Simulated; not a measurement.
Method: DFT PBE, scalar-relativistic, plane waves, PAW. All cells share a 420 eV cutoff and Γ-centred k meshes spaced at most about 0.3 Å⁻¹ (about 0.25 or finer for metals, 2π included). No spin polarisation.

Each guess is relaxed in cell and atoms at zero pressure, on a coarse mesh first where it starts far from rest and then on a converged one. The steps can't lower the symmetry of the start, but it can rise. Energies are static (0 K, no zero-point motion).

Two unrelaxed guesses for Mg4TlF3:

Guess 1.

```yaml
crystal:
  lattice:
    - [4.79119, 0.00000, 0.00000]
    - [0.00000, 4.79119, 0.00000]
    - [0.00000, 0.00000, 4.79119]
  atoms:
    - { symbol: Mg, position: [0.50000, 0.00000, 0.00000] }
    - { symbol: Mg, position: [0.50000, 0.50000, 0.50000] }
    - { symbol: Mg, position: [0.00000, 0.00000, 0.50000] }
    - { symbol: Mg, position: [0.00000, 0.50000, 0.00000] }
    - { symbol: Tl, position: [0.00000, 0.00000, 0.00000] }
    - { symbol: F, position: [0.00000, 0.50000, 0.50000] }
    - { symbol: F, position: [0.50000, 0.00000, 0.50000] }
    - { symbol: F, position: [0.50000, 0.50000, 0.00000] }
```

Guess 2.

```yaml
crystal:
  lattice:
    - [3.49718, 0.00000, 0.00000]
    - [0.00000, 3.52345, 0.00000]
    - [0.00000, 0.00000, 9.52969]
  atoms:
    - { symbol: Mg, position: [0.00000, 0.50000, 0.10770] }
    - { symbol: Mg, position: [0.00000, 0.50000, 0.89230] }
    - { symbol: Mg, position: [0.50000, 0.50000, 0.22140] }
    - { symbol: Mg, position: [0.50000, 0.50000, 0.77860] }
    - { symbol: Tl, position: [0.50000, 0.50000, 0.50000] }
    - { symbol: F, position: [0.50000, 0.00000, 0.00000] }
    - { symbol: F, position: [0.00000, 0.00000, 0.29923] }
    - { symbol: F, position: [0.00000, 0.00000, 0.70077] }
```

Question: Do they relax into the same structure? If not, which is lower?

Answer: No. Guess 2 ends lower, by 94 meV/atom. Guess 1: Pm-3m at 13.7 Å³/atom → Pm-3m at 17.9 Å³/atom; Guess 2: Pmmm at 14.7 Å³/atom → Pmmm at 19.0 Å³/atom. Counting F atoms around Mg and Tl (those within 1.25 times the shortest such distance or 1.15 times the sum of covalent radii, 1.27 where that leaves under three; the shortest distance is added where it exceeds 1.18 times the sum of covalent radii; a slash parts the counts of unlike sites), the end of guess 1 has Mg 4 from 2.6 Å/6 from 2.6 Å, Tl 12 from 3.7 Å and the end of guess 2 has Mg 4/4 from 2.7 Å, Tl 8 from 4.0 Å. End of guess 1. Conventional cell: a = 5.229 Å. Mg on a site of symmetry 4/mmm has 2 Tl at 2.61 Å and 4 F at 2.61 Å; Tl is surrounded by 6 Mg at 2.61 Å; F has 6 Mg at 2.61 Å; 1 more site not described. End of guess 2. Conventional cell: a = 2.994 Å, b = 3.044 Å, c = 16.648 Å. Around Mg on its first site lie 4 F at 2.68 Å and 7 Mg at 2.99–3.25 Å; around Tl lie 4 Tl at 2.99–3.04 Å; around F on a site of symmetry mmm lie 8 Mg at 2.68 Å and 4 F at 2.99–3.04 Å; 2 more sites not described.

Ends held by symmetry can be saddle points. No dispersion correction is applied, so the spacing and binding between layers, chains or molecules are poorly described (Pmmm), and this can change margins and order among such cells. Spin–orbit coupling, which can matter for Tl, is left out.
